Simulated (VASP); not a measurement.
**TePt under changes of volume**

One of the cells (26.664 Å³/atom); the others are scaled copies at fixed shape and fractional positions:

```xyz
2
Lattice="3.9811 0.0000 0.0000 -1.9905 3.4477 0.0000 0.0000 0.0000 3.8853" Properties=species:S:1:pos:R:3 pbc="T T T"
Pt    0.0000    0.0000    0.0000
Te    1.9905    1.1492    1.9427
```

Measurements of this composition are mostly on another form, of space group No. 166.

* Program: VASP 6.6.1
* Functional: PBE
* Potentials or basis: VASP PAW PBE potentials, release 64 (Pt, Te)
* Cutoff: 520 eV
* k mesh: 8 × 8 × 7
* Occupations: fermi-dirac, width 0.05 eV
* Spin: no spin polarisation

```csv
volume (Å³/atom),energy over the lowest point (meV/atom),pressure (GPa)
24.573,0.00,-8.5
25.096,29.73,-9.7
25.618,?,?
26.664,139.84,-12.5
27.187,181.80,-13.2
27.710,225.69,-13.7
```

Task: What does the run at 25.618 Å³/atom give?

Result: Energy over the lowest point 63.32 meV/atom; pressure -10.8 GPa.

Worked out: A Birch-Murnaghan fit of order 3 (a polynomial in V^(-2/3)) to the other rows has no minimum within the range. It gives 63.28 meV/atom at 25.618 Å³/atom, against the run's 63.32, and -dE/dV = -10.8 GPa, against -10.8.

Energies are extrapolated to zero smearing.

Timing: 6 timed runs behind this (PBE equation of state; inputs of 2 atoms) took 27 to 32 s of wall time each (median 29 s), on one MPI rank of Intel Xeon Platinum 8259CL (Skylake/Cascade Lake). Launch command: `mpirun -np 1 vasp_std > vasp.out`. The hosts were shared with other jobs.
